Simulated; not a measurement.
# Formation energy of FePt3 (Isoferroplatinum)

```yaml
crystal:
  lattice:
    - [3.91118, 0.00000, 0.00000]
    - [0.00000, 3.91118, 0.00000]
    - [0.00000, 0.00000, 3.91118]
  atoms:
    - { symbol: Fe, position: [0.00000, 0.00000, 0.00000] }
    - { symbol: Pt, position: [0.00000, 0.50000, 0.50000] }
    - { symbol: Pt, position: [0.50000, 0.00000, 0.50000] }
    - { symbol: Pt, position: [0.50000, 0.50000, 0.00000] }
```

The cell comes from a relaxation on PAW files under the same functional, begun from a database entry that needn't be the ground state.

Computed with an electronic-structure code; functional PBE, scalar-relativistic. Settings: a Γ-centred 9×9×9 k mesh, Fermi–Dirac smearing of 0.05 eV, spin-polarised from start moments Fe1 3 μB. Methods: LAPW: all electrons, basis error target 0.5 meV/atom; PAW: frozen-core files, cutoff 420 eV; norm-conserving: pseudopotentials, cutoff 1225 eV.

The elements are taken as Fe bcc, Pt fcc, each relaxed on PAW files under the same functional and computed by the same method as the compound; zero-point and thermal terms are left out.

Other magnetic orders may lie lower. Spin–orbit coupling is left out, which matters for the heavy atoms. The norm-conserving files are those that the library serves for this functional.

Task: What is the formation energy by LAPW, and how far do the other methods lie from it?

Result: -0.194 eV/atom; PAW 0.0 meV/atom; norm-conserving +1.6 meV/atom. The compound is bound against these elements; other compounds of the system weren't compared.

Task: Give the LAPW value for one formula unit in kJ/mol.

Result: -0.194 eV/atom × 4 atoms × 96.485 kJ/(mol·eV) = -74.9 kJ/mol, at zero temperature and without zero-point motion.

Task: How does the cell move when LAPW relaxes it further?

Result: The volume goes from 14.958 to 14.953 Å³/atom (-0.03 %).

Cost: 4 timed runs behind this (inputs of 4 atoms) took 9.8 s to 7 min of wall time each, on 2 threads of Arm Neoverse V1. Launch command: `dft run input.yaml --threads 2 --pin off --max-ram 6144MiB --backend cpu --events-out ev --progress --plain --runs-dir out`. The hosts were shared with other jobs. The program was a development build.
